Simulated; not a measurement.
# LaI2 (MoSi2 type): zero-pressure volume and bulk modulus with BLYP + D3(BJ), part 2 of 3

What volume and stiffness does BLYP + D3(BJ) give for LaI2 (MoSi2 type)?

DFT BLYP + D3(BJ), scalar-relativistic, plane waves, PAW. Earlier steps stand in the parts before.

## (5) Stepping to 34.575 Å³/atom

File input.yaml:

```yaml
crystal:
  lattice:
    - [-1.9671132122, 1.9671132122, 6.7013128381]
    - [1.9671132122, -1.9671132122, 6.7013128381]
    - [1.9671132122, 1.9671132122, -6.7013128381]
  atoms:
    - { symbol: La, position: [0.0, 0.0, 0.0] }
    - { symbol: I, position: [0.3577458187, 0.3577458187, 0.0] }
    - { symbol: I, position: [0.6422541813, 0.6422541813, 0.0] }
basis:
  ecutwfc: 420
  ecutrho_ratio: 4
kpoints:
  mp_grid: { grid: [8, 8, 8] }
hamiltonian:
  xc: blyp
  dispersion: d3bj
scf:
  occupations: { method: gaussian, width: 0.05 }
output:
  forces: true
  stress: true
  eigenvalues: true
relax:
  f_tol: 0.01
  max_steps: 40
  cell: { stress_tol: 0.1, fix: [volume] }
```

Run with:

```
$ dft run input.yaml --threads 4 --pin off --max-ram 6144MiB --backend cpu --events-out ev --progress --plain --runs-dir out
```

Log, shortened:

```text
Warning: RAYON_NUM_THREADS=4 ignored (pool sized by the plan → 4); use --threads N
[...]
Pseudopotentials: kind: paw
Pseudopotential: La, paw, valence charge 11, recommended cutoff 420 eV (normal), La.paw
Pseudopotential: I, paw, valence charge 17, recommended cutoff 420 eV (normal), I.paw
Functional definition: BLYP
[...]
Crystal: 3 atoms, lattice volume = 103.724 Å³
[...]
  cell:  # Å, volume = 103.7238 Å³
    - [-1.96774466802792, 1.96774466802792, 6.697012580906447]
    - [1.96774466802792, -1.96774466802792, 6.697012580906447]
    - [1.96774466802792, 1.96774466802792, -6.697012580906447]
  atoms:
    - { symbol: La, position: [2.9320930347390053e-36, 1.8357452043583338e-35, 2.1289545078322344e-35] }
    - { symbol: I, position: [0.35798050783589547, 0.35798050783589547, -7.585197198563948e-36] }
    - { symbol: I, position: [0.6420194921641045, 0.6420194921641045, -1.3704347879758393e-35] }
```

It took 10 s on 4 threads of Arm Neoverse V2, shared host; peak memory 0.52 GiB.

Step by step:

```csv
step,energy from step 1 (meV/atom),largest force component (eV/Å),pressure (GPa),volume (Å³/atom)
1,0.0,0.025,-0.05,34.575
2,0.0,0.019,0.01,34.575
3,0.0,0.000,-0.02,34.575
4,0.0,0.000,-0.02,34.575
```

Step 1 is the start. Step 4 repeats the geometry before it on a plane-wave basis chosen anew for the final cell, which leaves the energy as it was. The run keeps the 16 symmetry operations that it found, so it can't reach a distortion that breaks them.

This gives: volume 34.575 Å³/atom, pressure -0.02 GPa, metallic.

## (6) Volume × 0.98 of the new zero

File input.yaml:

```yaml
crystal:
  lattice:
    - [-1.95453793, 1.95453793, 6.6520648334]
    - [1.95453793, -1.95453793, 6.6520648334]
    - [1.95453793, 1.95453793, -6.6520648334]
  atoms:
    - { symbol: La, position: [0.0, 0.0, 0.0] }
    - { symbol: I, position: [0.3579805078, 0.3579805078, 0.0] }
    - { symbol: I, position: [0.6420194922, 0.6420194922, 0.0] }
basis:
  ecutwfc: 420
  ecutrho_ratio: 4
kpoints:
  mp_grid: { grid: [8, 8, 8] }
hamiltonian:
  xc: blyp
  dispersion: d3bj
scf:
  occupations: { method: gaussian, width: 0.05 }
output:
  forces: true
  stress: true
  eigenvalues: true
relax:
  f_tol: 0.01
  max_steps: 40
  cell: { stress_tol: 0.1, fix: [volume] }
```

Run with:

```
$ dft run input.yaml --threads 4 --pin off --max-ram 6144MiB --backend cpu --events-out ev --progress --plain --runs-dir out
```

Log, shortened:

```text
Warning: RAYON_NUM_THREADS=4 ignored (pool sized by the plan → 4); use --threads N
[...]
[... 4 set-up lines as earlier in the session ...]
[...]
Crystal: 3 atoms, lattice volume = 101.649 Å³
[...]
  cell:  # Å, volume = 101.6494 Å³
    - [-1.9580635167699691, 1.9580635167699691, 6.628131679079069]
    - [1.9580635167699691, -1.9580635167699691, 6.628131679079069]
    - [1.9580635167699691, 1.9580635167699691, -6.628131679079069]
  atoms:
    - { symbol: La, position: [-2.17316417210633e-20, -2.173164172106304e-20, 4.203390798600197e-34] }
    - { symbol: I, position: [0.3569400793905156, 0.3569400793905156, -1.0738963173567116e-34] }
    - { symbol: I, position: [0.6430599206094844, 0.6430599206094844, -1.7165827405415149e-34] }
```

It took 10 s on 4 threads of Arm Neoverse V2, shared host; peak memory 0.51 GiB.

Step by step:

```csv
step,energy from step 1 (meV/atom),largest force component (eV/Å),pressure (GPa),volume (Å³/atom)
1,0.0,0.083,0.86,33.883
2,-0.3,0.057,0.58,33.883
3,-0.5,0.003,0.65,33.883
4,-0.5,0.003,0.65,33.883
```

Step 1 is the start. Step 4 repeats the geometry before it on a plane-wave basis chosen anew for the final cell, which leaves the energy as it was.

In short: volume 33.883 Å³/atom, pressure 0.65 GPa, a metal on this mesh.

## (7) Volume × 1.02 of the new zero

input.yaml: that of step 6 with these lines changed.

```diff
@@ -2,5 +2,5 @@
   lattice:
-    - [-1.95453793, 1.95453793, 6.6520648334]
-    - [1.95453793, -1.95453793, 6.6520648334]
-    - [1.95453793, 1.95453793, -6.6520648334]
+    - [-1.9807764695, 1.9807764695, 6.7413649502]
+    - [1.9807764695, -1.9807764695, 6.7413649502]
+    - [1.9807764695, 1.9807764695, -6.7413649502]
   atoms:
```

Run with:

```
$ dft run input.yaml --threads 4 --pin off --max-ram 6144MiB --backend cpu --events-out ev --progress --plain --runs-dir out
```

Log, shortened:

```text
Warning: RAYON_NUM_THREADS=4 ignored (pool sized by the plan → 4); use --threads N
[...]
[... 4 set-up lines as earlier in the session ...]
[...]
Crystal: 3 atoms, lattice volume = 105.798 Å³
[...]
  cell:  # Å, volume = 105.7983 Å³
    - [-1.9773485065268692, 1.9773485065268692, 6.764759086900437]
    - [1.9773485065268692, -1.9773485065268692, 6.764759086900437]
    - [1.9773485065268692, 1.9773485065268692, -6.764759086900437]
  atoms:
    - { symbol: La, position: [4.431102964563839e-36, -7.064444154933206e-35, -6.621333858476822e-35] }
    - { symbol: I, position: [0.3590370287671257, 0.3590370287671257, -2.9081714636702073e-35] }
    - { symbol: I, position: [0.6409629712328744, 0.6409629712328744, -4.35335162728461e-35] }
```

Wall time 11 s (4 threads of Arm Neoverse V2, shared host); peak memory 0.52 GiB.

The steps of the relaxation:

```csv
step,energy from step 1 (meV/atom),largest force component (eV/Å),pressure (GPa),volume (Å³/atom)
1,0.0,0.076,-0.80,35.266
2,-0.3,0.039,-0.56,35.266
3,-0.4,0.003,-0.61,35.266
4,-0.4,0.003,-0.61,35.266
```

Step 1 is the start. Step 4 repeats the geometry before it on a plane-wave basis chosen anew for the final cell, which leaves the energy as it was.

Read off: volume 35.266 Å³/atom, pressure -0.61 GPa, a metal on this mesh.

## (8) Volume × 0.96 of the new zero

File input.yaml:

```yaml
crystal:
  lattice:
    - [-1.9446517019, 1.9446517019, 6.5827320922]
    - [1.9446517019, -1.9446517019, 6.5827320922]
    - [1.9446517019, 1.9446517019, -6.5827320922]
  atoms:
    - { symbol: La, position: [0.0, 0.0, 0.0] }
    - { symbol: I, position: [0.3569400794, 0.3569400794, 0.0] }
    - { symbol: I, position: [0.6430599206, 0.6430599206, 0.0] }
basis:
  ecutwfc: 420
  ecutrho_ratio: 4
kpoints:
  mp_grid: { grid: [8, 8, 8] }
hamiltonian:
  xc: blyp
  dispersion: d3bj
scf:
  occupations: { method: gaussian, width: 0.05 }
output:
  forces: true
  stress: true
  eigenvalues: true
relax:
  f_tol: 0.01
  max_steps: 40
  cell: { stress_tol: 0.1, fix: [volume] }
```

Run with:

```
$ dft run input.yaml --threads 4 --pin off --max-ram 6144MiB --backend cpu --events-out ev --progress --plain --runs-dir out
```

Log:

```text
Warning: RAYON_NUM_THREADS=4 ignored (pool sized by the plan → 4); use --threads N
basis.fft_grid_basis auto: the FFT boxes are laid along the combinations [[1, 0, 1], [0, 1, 1], [0, 0, 1]] of the cell's own vectors, 3.889, 3.889 and 7.134 Å long. The dense box has 27×27×48 points. Along the cell's own vectors, as sized, it would have 48×48×48, 3.16 times as many. Of the 16 symmetry operations that the crystal satisfies within crystal.symmetry.tolerance (time reversal apart; of a slab, those that keep its plane) the dense box along the cell's own vectors carries 16, and the one as laid loses 12 of those. basis.fft_grid_basis: typed keeps the cell's own vectors: state it where this run's energies or levels are differenced outside the engine with another run's, or held beside a run that keeps those vectors.
[... 12 set-up lines as earlier in the session ...]
Crystal: 3 atoms, lattice volume = 99.575 Å³
Basis set: ecut = 420 eV, 1945 PW (Γ), FFT grids on a1+a3, a2+a3, a3, exchange–correlation on 54×54×96 points (8 copies of the dense FFT grid, shifted against one another)
Bands: 27, of which v1, the nominal top of the filled ones, is band 23 counted from 1 (22 counted from 0)
[... 1 set-up line as earlier in the session ...]
Space group: I4/mmm (ITA 139), of the structure as read, at distance tolerance 4.6e-5 Å
k-points: 59 of 512
[... 10 set-up lines as earlier in the session ...]
SCF iter   1: F=—  HF=-21337.221932 eV  |F-HF|=—  |Δ(HF+E_count)|=         —  Δρ=7.33e-3  dr2=1.63e-1  ethr=1.77e-3  ⟨swp⟩=6.7  Hψ=6769  notcnv=0
preconditioner: auto → Kerker (q_TF=auto, 2.390 Å⁻¹)  [metal: Δε(μ)=0.054 eV  Ē_g=7.261 eV  σ=0.050 eV  W_gap=0.45  n_scr=24 (ndim 8)  ℏωp=15.3 eV  f_vac=0.002  D(μ)=2.07/eV (n_scr^D=12)]
SCF iter   2: F=—  HF=-21337.195442 eV  |F-HF|=—  |Δ(HF+E_count)|=   2.65e-2  Δρ=4.56e-3  dr2=7.06e-2  ethr=3.62e-4  ⟨swp⟩=2.1  Hψ=2315  notcnv=0  defer=16
SCF iter   3: F=—  HF=-21337.178927 eV  |F-HF|=—  |Δ(HF+E_count)|=   1.65e-2  Δρ=1.05e-3  dr2=2.21e-3  ethr=1.57e-4  ⟨swp⟩=2.8  Hψ=2315  notcnv=0  defer=16
SCF iter   4: F=—  HF=-21337.178780 eV  |F-HF|=—  |Δ(HF+E_count)|=   1.47e-4  Δρ=4.60e-4  dr2=6.08e-4  ethr=4.91e-6  ⟨swp⟩=2.0  Hψ=2471  notcnv=0  defer=16
SCF iter   5: F=—  HF=-21337.178702 eV  |F-HF|=—  |Δ(HF+E_count)|=   7.75e-5  Δρ=1.50e-4  dr2=5.36e-5  ethr=1.35e-6  ⟨swp⟩=2.0  Hψ=2009  notcnv=0  defer=16
SCF iter   6: F=—  HF=-21337.178729 eV  |F-HF|=—  |Δ(HF+E_count)|=   2.70e-5  Δρ=4.52e-5  dr2=3.72e-6  ethr=1.19e-7  ⟨swp⟩=2.0  Hψ=2106  notcnv=0  defer=16
SCF iter   7: F=—  HF=-21337.178730 eV  |F-HF|=—  |Δ(HF+E_count)|=   7.31e-7  Δρ=1.54e-5  dr2=2.87e-7  ethr=8.27e-9  ⟨swp⟩=2.0  Hψ=2043  notcnv=0  defer=16
SCF iter   8: F=-21337.178730 eV  HF=-21337.178730 eV  |F-HF|=8.21e-9  |Δ(HF+E_count)|=   1.54e-7  Δρ=4.36e-6  dr2=2.11e-8  ethr=2.22e-10  ⟨swp⟩=8.8  Hψ=7973  notcnv=0
SCF 1 converged in 8 iterations: F = -21337.178730 eV  dr2 = 2.11e-8
relax step   1: F+E_penalty+E_count = -21337.17873025 eV  Δ(F+E_penalty+E_count) = +0.000e0 eV  max|allowed force component| = 8.147e-2 eV/Å  Δτ_max = 0.0000 Å  P = +1.617 GPa  Ω = 99.575 Å³  fix = [volume]  reactions: volume +1.617 GPa  (8 SCF iters, dr2 threshold 1.00e-7 eV, accepted)
Basis set: ecut = 420 eV, 1929 PW (Γ), FFT grids on a1+a3, a2+a3, a3, exchange–correlation on 54×54×96 points (8 copies of the dense FFT grid, shifted against one another)
[... 2 set-up lines as earlier in the session ...]
iter 1 solved again at ethr=2.80e-6 eV; its pass at ethr=3.10e-3 eV (dr2=1.26e-3 eV) is discarded
SCF iter   1: F=—  HF=-21337.179930 eV  |F-HF|=—  |Δ(HF+E_count)|=         —  Δρ=9.83e-4  dr2=1.33e-3  ethr=2.80e-6  ⟨swp⟩=2.7  Hψ=10704  notcnv=0
preconditioner: auto → Kerker (q_TF=auto, 2.390 Å⁻¹)  [metal: Δε(μ)=0.012 eV  Ē_g=7.083 eV  σ=0.050 eV  W_gap=0.13  n_scr=24 (ndim 8)  ℏωp=15.3 eV  f_vac=0.002  D(μ)=2.30/eV (n_scr^D=12)]
SCF iter   2: F=—  HF=-21337.179706 eV  |F-HF|=—  |Δ(HF+E_count)|=   2.24e-4  Δρ=5.05e-4  dr2=4.40e-4  ethr=2.80e-6  ⟨swp⟩=2.1  Hψ=2693  notcnv=0
SCF iter   3: F=—  HF=-21337.179618 eV  |F-HF|=—  |Δ(HF+E_count)|=   8.86e-5  Δρ=1.15e-4  dr2=4.36e-5  ethr=9.79e-7  ⟨swp⟩=3.0  Hψ=3129  notcnv=0
SCF iter   4: F=—  HF=-21337.179636 eV  |F-HF|=—  |Δ(HF+E_count)|=   1.82e-5  Δρ=4.09e-5  dr2=5.01e-6  ethr=9.68e-8  ⟨swp⟩=2.0  Hψ=1947  notcnv=0
SCF iter   5: F=—  HF=-21337.179636 eV  |F-HF|=—  |Δ(HF+E_count)|=   2.35e-7  Δρ=2.03e-5  dr2=5.78e-7  ethr=1.11e-8  ⟨swp⟩=2.0  Hψ=1977  notcnv=0
SCF iter   6: F=-21337.179636 eV  HF=-21337.179636 eV  |F-HF|=4.87e-10  |Δ(HF+E_count)|=   3.93e-8  Δρ=5.83e-6  dr2=1.85e-8  ethr=6.67e-10  ⟨swp⟩=6.5  Hψ=7067  notcnv=0
SCF 2 converged in 6 iterations: F = -21337.179636 eV  dr2 = 1.85e-8
relax step   2: F+E_penalty+E_count = -21337.17963562 eV  Δ(F+E_penalty+E_count) = -9.054e-4 eV  max|allowed force component| = 6.077e-2 eV/Å  Δτ_max = 0.0200 Å  P = +1.335 GPa  Ω = 99.575 Å³  energy of the carried Pulay correction = -9.245e-18 eV  fix = [volume]  reactions: volume +1.335 GPa  (6 SCF iters, dr2 threshold 3.00e-7 eV, accepted)
iter 1 solved again at ethr=4.39e-7 eV; its pass at ethr=3.10e-3 eV (dr2=1.98e-4 eV) is discarded
SCF iter   1: F=—  HF=-21337.180210 eV  |F-HF|=—  |Δ(HF+E_count)|=         —  Δρ=3.40e-4  dr2=2.24e-4  ethr=4.39e-7  ⟨swp⟩=3.1  Hψ=10736  notcnv=0
preconditioner: auto → Kerker (q_TF=auto, 2.390 Å⁻¹)  [metal: Δε(μ)=0.013 eV  Ē_g=7.089 eV  σ=0.050 eV  W_gap=0.15  n_scr=24 (ndim 8)  ℏωp=15.3 eV  f_vac=0.003  D(μ)=2.31/eV (n_scr^D=12)]
SCF iter   2: F=—  HF=-21337.180202 eV  |F-HF|=—  |Δ(HF+E_count)|=   8.80e-6  Δρ=1.79e-4  dr2=8.34e-5  ethr=4.39e-7  ⟨swp⟩=2.3  Hψ=2700  notcnv=0
SCF iter   3: F=—  HF=-21337.180184 eV  |F-HF|=—  |Δ(HF+E_count)|=   1.75e-5  Δρ=4.20e-5  dr2=8.31e-6  ethr=1.85e-7  ⟨swp⟩=2.2  Hψ=2192  notcnv=0
SCF iter   4: F=—  HF=-21337.180183 eV  |F-HF|=—  |Δ(HF+E_count)|=   1.37e-6  Δρ=1.74e-5  dr2=8.10e-7  ethr=1.85e-8  ⟨swp⟩=2.0  Hψ=1970  notcnv=0
SCF iter   5: F=-21337.180183 eV  HF=-21337.180183 eV  |F-HF|=4.53e-8  |Δ(HF+E_count)|=   5.18e-8  Δρ=7.88e-6  dr2=8.89e-8  ethr=5.13e-10  ⟨swp⟩=6.2  Hψ=6686  notcnv=0
SCF 3 converged in 5 iterations: F = -21337.180183 eV  dr2 = 8.89e-8
relax step   3: F+E_penalty+E_count = -21337.18018252 eV  Δ(F+E_penalty+E_count) = -5.469e-4 eV  max|allowed force component| = 4.377e-3 eV/Å  Δτ_max = 0.0066 Å  P = +1.410 GPa  Ω = 99.575 Å³  energy of the carried Pulay correction = -9.245e-18 eV  fix = [volume]  reactions: volume +1.410 GPa  (5 SCF iters, dr2 threshold 2.31e-7 eV, accepted)
[... 1 set-up line as earlier in the session ...]
iter 1 solved again at ethr=7.35e-8 eV; its pass at ethr=3.10e-3 eV (dr2=3.31e-5 eV) is discarded
SCF iter   1: F=—  HF=-21337.179681 eV  |F-HF|=—  |Δ(HF+E_count)|=         —  Δρ=1.30e-4  dr2=4.40e-7  ethr=7.35e-8  ⟨swp⟩=4.3  Hψ=12801  notcnv=0
preconditioner: auto → Kerker (q_TF=auto, 2.390 Å⁻¹)  [metal: Δε(μ)=0.013 eV  Ē_g=7.091 eV  σ=0.050 eV  W_gap=0.15  n_scr=24 (ndim 8)  ℏωp=15.3 eV  f_vac=0.002  D(μ)=2.31/eV (n_scr^D=12)]
SCF iter   2: F=—  HF=-21337.180060 eV  |F-HF|=—  |Δ(HF+E_count)|=   3.79e-4  Δρ=6.60e-5  dr2=1.39e-7  ethr=9.77e-10  ⟨swp⟩=2.0  Hψ=2165  notcnv=0
SCF iter   3: F=—  HF=-21337.180182 eV  |F-HF|=—  |Δ(HF+E_count)|=   1.22e-4  Δρ=1.69e-6  dr2=1.17e-8  ethr=3.08e-10  ⟨swp⟩=2.0  Hψ=1978  notcnv=0
SCF iter   4: F=—  HF=-21337.180182 eV  |F-HF|=—  |Δ(HF+E_count)|=   8.45e-9  Δρ=7.60e-7  dr2=1.34e-9  ethr=2.59e-11  ⟨swp⟩=2.0  Hψ=1980  notcnv=0
SCF iter   5: F=-21337.180182 eV  HF=-21337.180182 eV  |F-HF|=6.91e-11  |Δ(HF+E_count)|=   5.85e-9  Δρ=1.83e-7  dr2=1.76e-11  ethr=1.00e-12  ⟨swp⟩=4.0  Hψ=7545  notcnv=0
SCF 4 converged in 5 iterations: F = -21337.180182 eV  dr2 = 1.76e-11
relax step   4: F+E_penalty+E_count = -21337.18018156 eV  Δ(F+E_penalty+E_count) = +9.633e-7 eV  max|allowed force component| = 4.197e-3 eV/Å  Δτ_max = 0.0000 Å  P = +1.410 GPa  Ω = 99.575 Å³  fix = [volume]  reactions: volume +1.410 GPa  stress off target by 5.33e-2 GPa on what of the cell is left free  SCF on the basis re-selected at this cell (its energy is not comparable with the rows above)  (5 SCF iters)
basis re-selected at this cell: Δ(F+E_penalty+E_count) = +9.633e-7 eV, ΔP = -0.000 GPa vs the last step (what re-selecting the basis moved, of the pressure what is left beyond the Pulay correction that the steps carried, after the strain that the cell walked since its last selection, with what the two solves' SCF thresholds leave and, on support functions, any second-order correction that the steps lacked; it is no measure of the basis error at this ecutwfc). This SCF's stress stands 5.33e-2 GPa from its target on what of the cell is left free (relax.cell.stress_tol is 1.00e-1 GPa) and its largest allowed force component is 4.20e-3 eV/Å (relax.f_tol is 1.00e-2 eV/Å): within both
SCF converged after 5 iterations
Free energy (F): -21337.180182 eV
Harris-Foulkes:  -21337.180182 eV  (|F-HF|=6.91e-11)
Internal energy: -21337.177295 eV  (E = F + TS)
E sigma→0 (E₀):  -21337.178738 eV
Entropy (-TS):   -0.002887 eV (-0.962 meV/atom)
Fermi energy:    11.630688 eV
--- Per-component energies (eV) ---
  E_band       = -677.749789
  E_kinetic    = 575.658549
  E_local      = -3890.759955  (includes V_loc(G=0)·N_el)
  E_nonlocal   = -88.432920
  E_hartree    = 2008.646348
  E_xc         = -390.791110
  E_vxc        = -398.782846  (∫ρ·V_xc dr)
  E_paw        = -15111.297159  (= ΣΔE_a)
  E_vpaw       = -892.725411  (= ΣTr[D̂ρ^β])
  E_aug_tail   = 0.000106  (compensation charges beyond the density's cutoff)
  E_ewald      = -4437.318508
  E_disp       = -2.980024  (pairwise vdW)
  E_core_change = 0.097379  (= ΣΔE_core)
  E_smearing   = -0.002887  (= −TS)
  E_closure    = -0.000000  (closes the sum)
  Σ components = -21337.180182   (vs F -21337.180182, Δ=0.00e0)
--- Forces (eV/Å), atoms counted from 1 ---
  atom   1  La    -0.00000000     0.00000000     0.00000000
  atom   2  I      0.00000000     0.00000000     0.00419652
  atom   3  I     -0.00000000    -0.00000000    -0.00419652
  max |Σ_I F_I| component: 1.73e-18 eV/Å
--- Stress (GPa, compression-positive) ---
        1.436441      -0.000000       0.000000
       -0.000000       1.436441       0.000000
        0.000000       0.000000       1.356540
  P = ⅓ Tr σ = 1.4098 GPa (14.098 kbar)
--- Band table (eV; the first three rows and the last of 59) ---
  k-point 0: bands = ["-34.5142", "-34.5136", "-34.5110", "-34.5107", "-34.5058", "-34.5058", "-34.5049", "-34.5049", "-34.5032", "-34.5018", "-22.1350", "-6.1367", "-5.5346", "-5.5346", "-3.1479", "-1.9680", "5.5054", "8.1046", "8.1046", "9.0328", "9.0328", "9.3176", "10.4148", "12.2891", "12.6040", "12.6040", "12.6326"]
  k-point 1: bands = ["-34.5143", "-34.5138", "-34.5105", "-34.5102", "-34.5059", "-34.5056", "-34.5052", "-34.5050", "-34.5031", "-34.5016", "-22.1221", "-6.0745", "-5.6920", "-5.6094", "-2.9000", "-2.0205", "5.7977", "7.6168", "8.0695", "8.1613", "8.5573", "9.1780", "11.1462", "12.4622", "12.5378", "12.5780", "12.5933"]
  k-point 2: bands = ["-34.5146", "-34.5143", "-34.5093", "-34.5091", "-34.5061", "-34.5059", "-34.5053", "-34.5051", "-34.5027", "-34.5011", "-22.0915", "-5.9422", "-5.9234", "-5.7844", "-2.4813", "-2.0743", "6.0509", "6.7354", "7.4079", "7.5543", "7.9512", "9.1464", "12.1477", "12.3206", "12.5427", "12.5578", "12.6551"]
  k-point 58: bands = ["-34.5142", "-34.5137", "-34.5110", "-34.5106", "-34.5062", "-34.5062", "-34.5045", "-34.5045", "-34.5036", "-34.5015", "-22.1350", "-6.1688", "-5.5349", "-5.5349", "-2.6382", "-2.5244", "6.9665", "7.2798", "8.4085", "8.4085", "8.6791", "8.6791", "10.3810", "11.8520", "12.3241", "12.5892", "12.5892"]
--- Relaxed structure (3 steps of the walk, 3 accepted, 1 SCFs on fresh bases) ---
  F+E_penalty+E_count = -21337.18018156 eV   max|allowed force component| = 4.197e-3 eV/Å   (the final SCF, on the basis selected at the relaxed cell)
  cell:  # Å, volume = 99.5749 Å³
    - [-1.949012526282511, 1.949012526282511, 6.5533079362203175]
    - [1.949012526282511, -1.949012526282511, 6.5533079362203175]
    - [1.949012526282511, 1.949012526282511, -6.5533079362203175]
  atoms:
    - { symbol: La, position: [8.784212247436053e-20, 8.784212247436071e-20, 2.484958568785839e-34] }
    - { symbol: I, position: [0.3559235731124952, 0.3559235731124952, -4.975410092458351e-35] }
    - { symbol: I, position: [0.6440764268875045, 0.6440764268875045, -1.2857165564412295e-34] }
```

It took 9.3 s on 4 threads of Arm Neoverse V2, shared host; peak memory 0.51 GiB.

How the relaxation went:

```csv
step,energy from step 1 (meV/atom),largest force component (eV/Å),pressure (GPa),volume (Å³/atom)
1,0.0,0.081,1.62,33.192
2,-0.3,0.061,1.33,33.192
3,-0.5,0.004,1.41,33.192
4,-0.5,0.004,1.41,33.192
```

Step 1 is the start. Step 4 repeats the geometry before it on a plane-wave basis chosen anew for the final cell, which leaves the energy as it was. The run keeps the 16 symmetry operations that it found, so it can't reach a distortion that breaks them.

Read off: volume 33.192 Å³/atom, pressure 1.41 GPa, metallic.

(Continued in part 3 of 3.)
